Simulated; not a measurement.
InP: rattling a relaxed structure

Theory: DFT r2SCAN, scalar-relativistic, plane waves, PAW. Settings: cutoff 500 eV, Γ-centred mesh 18×18×18 on the computed 2-atom cell, Gaussian smearing of 0.10 eV; no spin polarisation.

The cell below (2 atoms, Fm-3m (No. 225)) is relaxed within its symmetry. It is a trial structure, and others of InP can lie lower.

```
CELL_PARAMETERS angstrom
1.94349 1.12207 3.17335
-1.94349 1.12207 3.17335
0.00000 -2.24415 3.17335
ATOMIC_POSITIONS crystal
In 0.00000 0.00000 0.00000
P 0.50000 0.50000 0.50000
```

For the test a repeat of it with 8 atoms was strained at random by about 1.5 %, the atoms were moved at random (σ = 0.05 Å), and all was relaxed without symmetry on a coarse k mesh with 0.1 eV smearing.

The k mesh leaves about 4 meV/atom of noise in metals.

(1) What happens?

Results:

(1) It returns to Fm-3m (No. 225), within 1 meV/atom of the start's energy. So it is a local minimum, stable against the distortions that fit this cell and this draw; softer or longer ones aren't excluded.

Cost: 3 runs of about 4.4 core-minutes in all, on Intel Xeon 6975P-C (Granite Rapids) (shared hosts).